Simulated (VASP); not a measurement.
# A VASP study of InSb (r2SCAN + rVV10): structure first, properties next, part 2 of 4

Wanted: the relaxed cell of InSb and its properties. Left out of this account: 1 further run (core levels: core levels are not valid at this level). The start is a cell from a database of measured crystal structures.

VASP 6.6.1; r2SCAN with rVV10; plane waves and PAW (In_d, Sb).

So far, gap on the k-mesh (eV): step 2 (relaxing cell and atoms (r2SCAN + rVV10)) 0.102. The relaxed cell has a = 6.523 Å (conventional setting).

## 3. Second relaxation

A relaxation keeps the plane waves of the cell it began with, so it is repeated from the new cell, on a basis made for it.

File INCAR:

```
SYSTEM = InSb
PREC = Accurate
ENCUT = 400
EDIFF = 1E-06
NELM = 100
ISMEAR = 0
SIGMA = 0.05
LREAL = .FALSE.
ALGO = Normal
METAGGA = R2SCAN
LUSE_VDW = .TRUE.
IVDW_NL = 2
BPARAM = 11.95
CPARAM = 0.0093
LASPH = .TRUE.
NBANDS = 15
LORBIT = 11
LWAVE = .FALSE.
LCHARG = .FALSE.
KPAR = 2
IBRION = 2
NSW = 60
ISIF = 3
EDIFFG = -0.01
```

File POSCAR:

```
InSb
1.0
    0.0000000000      3.2616514896      3.2616514896
    3.2616514896      0.0000000000      3.2616514896
    3.2616514896      3.2616514896      0.0000000000
In Sb
1 1
Direct
    0.0000000000      0.0000000000      0.0000000000
    0.2500000000      0.2500000000      0.2500000000
```

File KPOINTS:

```
Automatic mesh
0
Gamma
6 6 6
0 0 0
```

The projector-augmented-wave data sets are In_d and Sb (PBE family, release 64).

Launch:

```sh
mpirun -np 2 vasp_std
```

What it wrote:

```text
[banner, memory and clock lines left out]
running    2 mpi-ranks, on    1 nodes
 distrk:  each k-point on    1 cores,    2 groups
 distr:  one band on    1 cores,    1 groups

 POSCAR found type information on POSCAR InSb
 POSCAR found :  2 types and       2 ions
 [... a notice as in an earlier step ...]

 [... a notice as in an earlier step ...]

 LDA part: xc-table for (None), standard interpolation
 POSCAR, INCAR and KPOINTS ok, starting setup
 FFT: planning ... GRIDC
 FFT: planning ... GRID_SOFT
 FFT: planning ... GRID
 WAVECAR not read
 entering main loop
       N       E                     dE             d eps       ncg     rms          rms(c)
Total rVV10 correction in eV:      0.5756418    23.4983124
Total rVV10 correction in eV:      0.5756418    23.4983124
DAV:   1     0.650775922097E+02    0.65078E+02   -0.72017E+03   480   0.101E+03
DAV:   2    -0.445508130074E+02   -0.10963E+03   -0.10626E+03   557   0.274E+02
DAV:   3    -0.510510093751E+02   -0.65002E+01   -0.64870E+01   599   0.717E+01
DAV:   4    -0.512427737575E+02   -0.19176E+00   -0.19174E+00   649   0.145E+01
DAV:   5    -0.512517578815E+02   -0.89841E-02   -0.89841E-02   691   0.243E+00    0.531E+00
Total rVV10 correction in eV:      0.5788557    23.4983133
Total rVV10 correction in eV:      0.5788557    23.4983133
DAV:   6    -0.481526499061E+02    0.30991E+01   -0.13140E+00   585   0.220E+01    0.276E+00
Total rVV10 correction in eV:      0.5852380    23.4983133
Total rVV10 correction in eV:      0.5852380    23.4983133
DAV:   7    -0.481433126731E+02    0.93372E-02   -0.68981E-02   550   0.258E+00    0.166E+00
Total rVV10 correction in eV:      0.5928219    23.4983133
Total rVV10 correction in eV:      0.5928219    23.4983133
DAV:   8    -0.481494467527E+02   -0.61341E-02   -0.26105E-02   586   0.131E+00    0.518E-01
Total rVV10 correction in eV:      0.5940684    23.4983133
Total rVV10 correction in eV:      0.5940684    23.4983133
DAV:   9    -0.481492864840E+02    0.16027E-03   -0.21434E-03   671   0.595E-01    0.192E-01
Total rVV10 correction in eV:      0.5940128    23.4983133
Total rVV10 correction in eV:      0.5940128    23.4983133
DAV:  10    -0.481492415517E+02    0.44932E-04   -0.42788E-04   578   0.200E-01    0.629E-02
Total rVV10 correction in eV:      0.5940916    23.4983133
Total rVV10 correction in eV:      0.5940916    23.4983133
DAV:  11    -0.481492422770E+02   -0.72523E-06   -0.47001E-05   662   0.973E-02    0.553E-02
Total rVV10 correction in eV:      0.5942045    23.4983133
Total rVV10 correction in eV:      0.5942045    23.4983133
DAV:  12    -0.481492428087E+02   -0.53175E-06   -0.35135E-06   599   0.131E-02
Total rVV10 correction in eV:      0.5941489    23.4983133
Total rVV10 correction in eV:      0.5941489    23.4983133
Total rVV10 correction in eV:      0.5941718    23.4983133
Total rVV10 correction in eV:      0.5941718    23.4983133
   1 F= -.48149243E+02 E0= -.48149164E+02  d E =-.481492E+02
 curvature:   0.00 expect dE= 0.000E+00 dE for cont linesearch  0.000E+00
 trial: gam= 0.00000 g(F)=  0.133E-45 g(S)=  0.743E-06 ort = 0.000E+00 (trialstep = 0.100E+01)
 search vector abs. value=  0.743E-06
 reached required accuracy - stopping structural energy minimisation
```

Wall time 40 s (2 MPI ranks of AMD EPYC 7R43, shared host); peak memory 0.49 GiB.

From OUTCAR (step 3):

```text
  LATTYP: Found a face centered cubic cell.
 ALAT       =     6.5233029792

The static configuration has the point symmetry T_d .

 Found     16 irreducible k-points:

   ENCUT  =  400.0 eV  29.40 Ry    5.42 a.u.   7.52  7.52  7.52*2*pi/ulx,y,z

   NELECT =      18.0000    total number of electrons

 E-fermi :   4.7610

 k-point     1 :       0.0000    0.0000    0.0000
  band No.  band energies     occupation
    ...
      5     -10.2504      2.00000
      6      -6.2949      2.00000
      7       4.7001      1.91509
      8       4.7001      1.91503
      9       4.7001      1.91503
     10       4.8013      0.25484
     11       7.8986      0.00000
     12       7.8987      0.00000
     13       7.8987      0.00000
     14      10.7447      0.00000
    ...

 k-point     2 :       0.1667    0.0000    0.0000
  band No.  band energies     occupation
    ...
      5     -10.2506      2.00000
      6      -6.0385      2.00000
      7       2.2746      2.00000
      8       4.3635      2.00000
      9       4.3635      2.00000
     10       5.9119      0.00000
     11       8.3608      0.00000
     12       8.3609      0.00000
     13       8.6771      0.00000
     14      11.8786      0.00000
    ...

  Total        0.0032043      0.0032043      0.0032043      0.0000000     -0.0000000      0.0000000
  in kB        0.0739779      0.0739779      0.0739779      0.0000000     -0.0000000      0.0000000
  external PRESSURE =       0.0739779 kB  Pullay stress =       0.0000000 kB

  energy-cutoff  :      400.00
  volume of cell :       69.40
      direct lattice vectors                 reciprocal lattice vectors
     0.000000000  3.261651490  3.261651490    -0.153296574  0.153296574  0.153296574
     3.261651490  0.000000000  3.261651490     0.153296574 -0.153296574  0.153296574
     3.261651490  3.261651490  0.000000000     0.153296574  0.153296574 -0.153296574

 POSITION                                       TOTAL-FORCE (eV/Angst)
 -----------------------------------------------------------------------------------
      0.00000      0.00000      0.00000        -0.000000     -0.000000     -0.000000
      1.63083      1.63083      1.63083         0.000000      0.000000      0.000000
 -----------------------------------------------------------------------------------
    total drift:                                0.000008      0.000008      0.000008

  FREE ENERGIE OF THE ION-ELECTRON SYSTEM (eV)
  ---------------------------------------------------
  free  energy   TOTEN  =       -48.1492428087 eV

  energy  without entropy=      -48.1490856647  energy(sigma->0) =      -48.14916424

 total charge
# of ion       s       p       d       tot
------------------------------------------
    1        0.854   0.735   9.863  11.451
    2        1.107   1.349   0.020   2.476
--------------------------------------------------
tot          1.961   2.083   9.883  13.927

[... 5 parts as in an earlier step ...]

[... 6 further parts left out ...]
```

Little changed from the start: no atom moved by 0.005 Å and no cell edge by 0.1 %.

This step gave:

```yaml
fermi_energy: 4.761 eV
pressure: 0.007398 GPa
scf_cycles_over_all_ionic_steps: 12
gap_on_the_k_mesh: 0.1012 eV
least_direct_gap_on_the_k_mesh: 0.1012 eV
```

It ends with forces that vanish by symmetry and a pressure of 0.01 GPa. The volume moved by under 0.01 %: the run met its threshold at the first step.

## 4. Density, ELF and potential (r2SCAN + rVV10)

The relaxed cell gets a fresh self-consistent run, on a basis set for its own volume, to fix the density and to check the remaining stress.

INCAR, as its differences from that of step 3:

```diff
@@ -18,7 +18,5 @@
 LWAVE = .FALSE.
-LCHARG = .FALSE.
-KPAR = 2
-IBRION = 2
-NSW = 60
-ISIF = 3
-EDIFFG = -0.01
+LCHARG = .TRUE.
+ISIF = 2
+LELF = .TRUE.
+LVHAR = .TRUE.
```

POSCAR is that of step 3.

KPOINTS is that of step 3.

Launch:

```sh
mpirun -np 2 vasp_std
```

What it wrote:

```text
[banner, memory and clock lines left out]
running    2 mpi-ranks, on    1 nodes
 distrk:  each k-point on    2 cores,    1 groups
 distr:  one band on    1 cores,    2 groups

 POSCAR found type information on POSCAR InSb
 POSCAR found :  2 types and       2 ions
 [... a notice as in an earlier step ...]

 [... a notice as in an earlier step ...]

 LDA part: xc-table for (None), standard interpolation
|                                                                             |
|           W    W    AA    RRRRR   N    N  II  N    N   GGGG   !!!           |
|           W    W   A  A   R    R  NN   N  II  NN   N  G    G  !!!           |
|           W    W  A    A  R    R  N N  N  II  N N  N  G       !!!           |
|           W WW W  AAAAAA  RRRRR   N  N N  II  N  N N  G  GGG   !            |
|           WW  WW  A    A  R   R   N   NN  II  N   NN  G    G                |
|           W    W  A    A  R    R  N    N  II  N    N   GGGG   !!!           |
|                                                                             |
|     The number of bands has been changed from the values supplied in        |
|     The orbitals not found in the WAVECAR file will be initialized with     |
|     random numbers, which is usually adequate. For correlated               |
|     calculations, however, you should redo the groundstate calculation.     |
|     I found NBANDS = 15. Now, NBANDS = 16.                                  |
|                                                                             |

 POSCAR, INCAR and KPOINTS ok, starting setup
 FFT: planning ... GRIDC
 FFT: planning ... GRID_SOFT
 FFT: planning ... GRID
 WAVECAR not read
 entering main loop
       N       E                     dE             d eps       ncg     rms          rms(c)
Total rVV10 correction in eV:      0.5756418    23.4983124
DAV:   1     0.644663651414E+02    0.64466E+02   -0.69385E+03   520   0.933E+02
DAV:   2    -0.445771255731E+02   -0.10904E+03   -0.10582E+03   584   0.260E+02
DAV:   3    -0.510447461451E+02   -0.64676E+01   -0.64551E+01   624   0.682E+01
DAV:   4    -0.512429734852E+02   -0.19823E+00   -0.19818E+00   728   0.139E+01
DAV:   5    -0.512519416945E+02   -0.89682E-02   -0.89681E-02   696   0.211E+00    0.533E+00
Total rVV10 correction in eV:      0.5788524    23.4983133
DAV:   6    -0.481527497167E+02    0.30992E+01   -0.12980E+00   672   0.207E+01    0.276E+00
Total rVV10 correction in eV:      0.5852213    23.4983133
DAV:   7    -0.481433490518E+02    0.94007E-02   -0.66644E-02   560   0.243E+00    0.165E+00
Total rVV10 correction in eV:      0.5928296    23.4983133
DAV:   8    -0.481494458376E+02   -0.60968E-02   -0.25804E-02   688   0.123E+00    0.511E-01
Total rVV10 correction in eV:      0.5940880    23.4983133
DAV:   9    -0.481492965572E+02    0.14928E-03   -0.21101E-03   704   0.558E-01    0.200E-01
Total rVV10 correction in eV:      0.5940095    23.4983133
DAV:  10    -0.481492406363E+02    0.55921E-04   -0.42747E-04   664   0.191E-01    0.619E-02
Total rVV10 correction in eV:      0.5940726    23.4983133
DAV:  11    -0.481492416668E+02   -0.10304E-05   -0.39438E-05   688   0.863E-02    0.515E-02
Total rVV10 correction in eV:      0.5941972    23.4983133
DAV:  12    -0.481492427455E+02   -0.10787E-05   -0.38574E-06   632   0.131E-02    0.146E-02
Total rVV10 correction in eV:      0.5941729    23.4983133
DAV:  13    -0.481492401260E+02    0.26195E-05   -0.27569E-06   688   0.270E-02    0.452E-03
Total rVV10 correction in eV:      0.5941687    23.4983133
DAV:  14    -0.481492401024E+02    0.23656E-07   -0.58939E-08   376   0.213E-03
Total rVV10 correction in eV:      0.5941759    23.4983133
Total rVV10 correction in eV:      0.5941730    23.4983133
   1 F= -.48149240E+02 E0= -.48149161E+02  d E =-.157664E-03
```

Run time: 37 s. Hardware: 2 MPI ranks; peak memory 0.35 GiB; 73 s of CPU time.

OUTCAR, selected parts (step 4):

```text
The static configuration has the point symmetry T_d .

 Found     16 irreducible k-points:

   k-points           NKPTS =     16   k-points in BZ     NKDIM =     16   number of bands    NBANDS=     16

   NELECT =      18.0000    total number of electrons

 E-fermi :   4.7602

 k-point     1 :       0.0000    0.0000    0.0000
  band No.  band energies     occupation
    ...
      5     -10.2528      2.00000
      6      -6.2957      2.00000
      7       4.6994      1.91472
      8       4.6994      1.91466
      9       4.6994      1.91466
     10       4.8004      0.25595
     11       7.8981      0.00000
     12       7.8981      0.00000
     13       7.8981      0.00000
     14      10.7447      0.00000
    ...

 k-point     2 :       0.1667    0.0000    0.0000
  band No.  band energies     occupation
    ...
      5     -10.2531      2.00000
      6      -6.0393      2.00000
      7       2.2739      2.00000
      8       4.3628      2.00000
      9       4.3628      2.00000
     10       5.9111      0.00000
     11       8.3603      0.00000
     12       8.3603      0.00000
     13       8.6766      0.00000
     14      11.8786      0.00000
    ...

  Total        0.0359351      0.0359351      0.0359351      0.0000000      0.0000000      0.0000000
  in kB        0.8296350      0.8296350      0.8296350      0.0000000      0.0000000      0.0000000
  external PRESSURE =       0.8296350 kB  Pullay stress =       0.0000000 kB

  FREE ENERGIE OF THE ION-ELECTRON SYSTEM (eV)
  ---------------------------------------------------
  free  energy   TOTEN  =       -48.1492401024 eV

  energy  without entropy=      -48.1490824384  energy(sigma->0) =      -48.14916127

[... 9 parts as in an earlier step ...]

[... 5 further parts left out ...]
```

Numbers from this step:

* SCF cycles: 14
* bands: 16
* Fermi energy: 4.760 eV
* pressure: 0.08296 GPa
* gap on the k-mesh: 0.1010 eV
* least direct gap on the k-mesh: 0.1010 eV

Valence electrons inside each PAW sphere by angular momentum. Sphere charges, by row:

| atom | s (e) | p (e) | d (e) | tot (e) |
| --- | --- | --- | --- | --- |
| In1 | 0.854 | 0.735 | 9.863 | 11.45 |
| Sb2 | 1.107 | 1.349 | 0.02 | 2.476 |

ELF in the ac plane of a cell with a along [110], b along [-110] and c along [001] of the cube at fractional y = 0.000, with atoms of In and Sb within 0.2 Å of it. It is the smooth field of the valence electrons, not physical close to the nuclei.

Ten even steps from '_' (0.01) to '@' (0.85), each cell a mean:
```
__..--==##%%%%%%##++--::____..--==##%%%%%%##++--::__
..::==**@@@@@@@@@@%%==--::..::==**@@@@@@@@@@%%==--::
----++%%@@@@%%%%@@@@##==------++%%@@@@%%%%@@@@##==--
::==##@@@@%%**##@@@@%%++--::==##@@@@%%**##@@@@%%++--
::==##@@@@##++**%%@@%%++::::==##@@@@##++**%%@@%%++::
..::**%%@@%%##%%@@@@##==....::**%%@@%%##%%@@@@##==..
__..==##%%@@@@@@@@%%++::____..==##%%@@@@@@@@%%++::__
____::++##%%%%%%%%**--..______::++##%%%%%%%%**--..__
______::==**##**++--..__________::==**##**++--..____
________..::----::..______________..::----::..______
____________________________________________________
____________________________________________________
....____________________......____________________..
::::..______________..::::::::..______________..::::
::::::..__________..::::::::::::..__________..::::::
------::..______..::::----------::..______..::::----
__::--::::::..::::::--::..__::--::::::..::::::--::..
____----==++++++==----..______----==++++++==----..__
```
Columns run along a (9.2 Å), rows up along c (6.5 Å), edges of the conventional cell, whose origin can differ from the input's. Atoms in or near the plane, at fractional coordinates: In at (0.50, 0.00), In at (0.00, 0.00), Sb at (0.75, 0.75), Sb at (0.25, 0.75).

Valence density in the ac plane of a cell with a along [110], b along [-110] and c along [001] of the cube at fractional y = 0.000, with atoms of In and Sb within 0.2 Å of it. It is the smooth field of the valence electrons, not physical close to the nuclei.

Values in units of 1e0 e/Å³, 10 rows by 16 columns, each cell a mean:
```
 5.5  1.2  0.3  0.3  0.3  0.3  0.6  4.1  5.5  1.2  0.3  0.3  0.3  0.3  0.6  4.1
 0.5  0.3  0.4  0.3  0.2  0.4  0.3  0.4  0.5  0.3  0.4  0.3  0.2  0.4  0.3  0.4
 0.1  0.2  0.3  0.0 -0.1  0.3  0.2  0.1  0.1  0.2  0.3  0.0 -0.1  0.3  0.2  0.1
 0.0  0.1  0.2  0.3  0.3  0.3  0.1  0.0  0.0  0.1  0.2  0.3  0.3  0.3  0.1  0.0
 0.0  0.0  0.1  0.2  0.2  0.1  0.0  0.0  0.0  0.0  0.1  0.2  0.2  0.1  0.0  0.0
 0.0  0.0  0.0  0.0  0.0  0.0  0.0  0.0  0.0  0.0  0.0  0.0  0.0  0.0  0.0  0.0
 0.0  0.0  0.0  0.0  0.0  0.0  0.0  0.0  0.0  0.0  0.0  0.0  0.0  0.0  0.0  0.0
 0.1  0.1  0.0  0.0  0.0  0.0  0.0  0.1  0.1  0.1  0.0  0.0  0.0  0.0  0.0  0.1
 0.9  0.3  0.1  0.0  0.0  0.0  0.2  0.7  0.9  0.3  0.1  0.0  0.0  0.0  0.2  0.7
 7.3  1.5  0.2  0.1  0.1  0.1  0.7  5.6  7.3  1.5  0.2  0.1  0.1  0.1  0.7  5.6
```
Columns run along a (9.2 Å), rows up along c (6.5 Å), edges of the conventional cell, whose origin can differ from the input's. Atoms in or near the plane, at fractional coordinates: In at (0.50, 0.00), In at (0.00, 0.00), Sb at (0.75, 0.75), Sb at (0.25, 0.75).

Electrostatic potential energy in the ac plane of a cell with a along [110], b along [-110] and c along [001] of the cube at fractional y = 0.000, with atoms of In and Sb within 0.2 Å of it. With pseudopotentials it is smooth inside the atoms' cores, unlike the true potential.

Ten even steps from '0' (-90 eV) to '9' (4 eV), each cell a mean:
```
02699999997300269999999730
35899878898633589987889863
78997423689887899742368988
99985100379999998510037999
99984000279999998400027999
99996201489999999620148999
99998655799999999865579999
99999989999999999998999999
99999999999999999999999999
99999999999999999999999999
99999999999999999999999999
99999999999999999999999999
99999999999999999999999999
99999999999999999999999999
99999999999999999999999999
57899999999865789999999986
13799999998521379999999852
01589999997300158999999730
```
Columns run along a (9.2 Å; values clipped at the 3rd and 97th percentile), rows up along c (6.5 Å), edges of the conventional cell, whose origin can differ from the input's. Atoms in or near the plane, at fractional coordinates: In at (0.50, 0.00), In at (0.00, 0.00), Sb at (0.75, 0.75), Sb at (0.25, 0.75).

In this run the pressure is 0.08 GPa, small enough to go on.

(Continued in part 3 of 4.)

[Lines on the potential files, build, host, timing and source positions are cut from VASP's logs without a mark.]

[Logs are printed without paths, hosts, clocks, repeated set-up lines and the standing remarks that a program may print on its own settings, such as how far it seeks lower states.]

[Hosts, paths, dates, database ids (printed as entryN), source tags and the programs' standing remarks are cut or masked in the printed files.]

[A measured line is paired with the nearest computed mode of its activity, which favours agreement.]

[In band tables of VASP the shares of atoms and orbitals are scaled to a sum of 1 inside the atoms' spheres.]
